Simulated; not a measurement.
Calculated electric field gradients for Ti₄AlN₃ at a changed volume

The cell is a COD entry, relaxed with PBE at fixed cell and then changed (volume scaled by 1.02, ions relaxed).

Space group P6_3/mmc (No. 194); a = 3.0108, c = 23.5509 Å, γ = 120.00°.

| site | Wyckoff | site symmetry | x | y | z |
| --- | --- | --- | --- | --- | --- |
| Ti1 | 4e | 3m. | 0.0000 | 0.0000 | 0.1537 |
| Ti5 | 4f | 3m. | 0.3333 | 0.6667 | 0.0537 |
| Al | 2c | -6m2 | 0.3333 | 0.6667 | 0.2500 |
| N11 | 2a | -3m. | 0.0000 | 0.0000 | 0.0000 |
| N13 | 4f | 3m. | 0.6667 | 0.3333 | 0.1053 |

One atom of each set is listed.

Computed with an electronic-structure code: DFT, PBE, plane waves and PAW, scalar-relativistic, 420 eV cutoff, Γ-centred 14×14×2 k-points, Fermi–Dirac smearing 0.05 eV.

C_Q = eQV_zz/h, which is 24.18 MHz for Q = 1 b and V_zz = 10²¹ V/m²; η = (V_xx − V_yy)/V_zz.

⁴⁷Ti: I = 5/2, Q = 302.0 mb; ²⁷Al: I = 5/2, Q = 146.6 mb; N-14: I = 1, Q = 20.44 mb. Nuclear quadrupole moments: year-2017 set (Pyykkö).

Question: Which values are expected at the nuclei?

Answer: 

| site | atoms | first shell | V_zz (10²¹ V/m²) | η | C_Q (MHz) |
| --- | --- | --- | --- | --- | --- |
| Ti1 | 4 | 3 N at 2.08 Å | 1.39 | 0.00 | 10.1 |
| Ti5 | 4 | 6 N at 2.12–2.15 Å | -0.44 | 0.00 | -3.23 |
| Al | 2 | 6 Ti at 2.86 Å | -4.09 | 0.00 | -14.5 |
| N11 | 2 | 6 Ti at 2.15 Å | -0.34 | 0.00 | -0.166 |
| N13 | 4 | 6 Ti at 2.08–2.12 Å | 0.11 | 0.00 | 0.054 |

An axis of threefold or higher order runs through Ti1, Ti5, Al, N11 and N13, so V_zz lies along it and η is zero.

The run finds no gap above 0.1 eV (a metal, or nearly one), so the gradients can move by 10 % or more with the k-mesh.

Time and hardware: the run behind this (16 atoms in its input) needed 28 s (wall time) on 4 threads of Intel Xeon Platinum 8259CL (Skylake/Cascade Lake), with a peak memory of 1.1 GiB. The command was `dft run input.yaml --threads 4 --pin off --max-ram 8192MiB --backend cpu --events-out ev --progress --plain --runs-dir out`. The host was shared, and the program was a development build.
